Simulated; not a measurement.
**SiC: from Born charge to LO–TO splitting and polaron coupling**

Method: DFT PBE, scalar-relativistic, plane waves, PAW. Plane waves to 420 eV; Γ-centred k mesh 8×8×8; fixed occupations. No spin polarisation. Phonons by linear response, acoustic sum rule imposed.

The cell is fixed (symmetry leaves no force on the atoms) and stands under 0.2 GPa:
```cif
data_structure
_symmetry_space_group_name_H-M 'P 1'
_symmetry_Int_Tables_number 1
_cell_length_a 3.0961
_cell_length_b 3.0961
_cell_length_c 3.0961
_cell_angle_alpha 60.000
_cell_angle_beta 60.000
_cell_angle_gamma 60.000
_cell_volume 20.99
loop_
_atom_site_label
_atom_site_type_symbol
_atom_site_fract_x
_atom_site_fract_y
_atom_site_fract_z
_atom_site_occupancy
Si1 Si 0.00000 0.00000 0.00000 1
C1 C 0.25000 0.25000 0.25000 1
```

The cell is the ideal cubic zincblende prototype. The run warned that the force constants aren't converged on this k mesh, so the frequencies and all that is formed from them are rough.

Linear response gives ν_TO = 775.6 cm⁻¹, Born charges ±2.702 e (positive on Si) and ε∞ = 7.000. The primitive cell holds 20.987 Å³, and the masses are 28.085 and 12.011 amu.

Question: Find ν_LO and the static dielectric constant.

Answer: The long-wave field adds a restoring force: ω_LO² − ω_TO² = Z*²e²/(ε_vac ε∞ μV). In these units ν_LO² − ν_TO² = 4.92064×10⁷ Z*²/(μ V ε∞) cm⁻², with μ = m₁m₂/(m₁ + m₂) = 8.413 amu: 290753 cm⁻². So ν_LO = √(775.6² + 290753) = 944.6 cm⁻¹, and the run gives 944.6. Lyddane–Sachs–Teller then gives ε0 = ε∞ (ν_LO/ν_TO)² = 10.38, against 10.38 in the run (it forms both from the same three quantities, so the match checks the arithmetic only). Between ν_TO and ν_LO the dielectric function is negative and an undamped crystal reflects fully: a reststrahlen band from 10.6 to 12.9 μm.

Question: What do the Clausius–Mossotti polarisability and the Szigeti charge come to?

Answer: With the Lorentz local field, α = (3V/4π)(ε∞ − 1)/(ε∞ + 2) = 3.34 Å³ for the pair, and e_S = 3Z*/(ε∞ + 2) = 0.90 e. The Born charge includes the electrons' response to the dipole's own local field, and e_S takes that enhancement out. The Lorentz field assumes point-like polarisable ions, a poor picture once ε∞ is this large, since the electron clouds then overlap or are shared, so both numbers are formal here.

Question: How strongly does a slow electron couple to the LO mode?

Answer: For one isotropic parabolic band, Fröhlich's constant is α_F = (1/ε∞ − 1/ε0) √(m* Ry/ħω_LO), with Ry = 13.606 eV, ħω_LO = 117.1 meV and m* in free-electron masses: α_F = 0.0466 × 10.78 × √m* = 0.50 √m*. The band mass isn't part of this run; for m* = 0.1, 0.3 and 1 it gives 0.16, 0.27, 0.50. In weak coupling the polaron lies α_F ħω_LO below the band edge (32 meV at m* = 0.3) with a mass m*(1 + α_F/6); past α_F of about 5 or 6 that expansion fails. A semilocal functional's ε∞ tends to be too large, which taken alone lowers α_F.

Cost: 1 run of about 0.14 core-minutes, on Intel Xeon 6975P-C (Granite Rapids) (shared hosts).

The numbers describe a polar covalent crystal whose static screening is mainly electronic: the lattice raises the dielectric constant only from 7.000 to 10.38. Carbon's greater electronegativity polarises the Si–C bonds, but the Born charge of 2.702 e measures how polarisation changes as the sublattices move, including charge flow along the bonds, and isn't a static ionic charge. This dynamic charge, acting on a small reduced mass in a compact cell, gives the wide LO–TO splitting. The high optical frequencies themselves reflect stiff bonds and light carbon.

The same stiffness limits the lattice's share of the screening and, with the large LO quantum, keeps Fröhlich coupling weak to modest over the masses considered. Both optical frequencies lie somewhat below the established values for cubic SiC, probably in part because PBE tends to make bonds slightly too long and soft. The conduction minima of cubic SiC lie at X and have anisotropic masses, so the single-mass polaron estimate gives a scale for the coupling, not a directional transport mass.
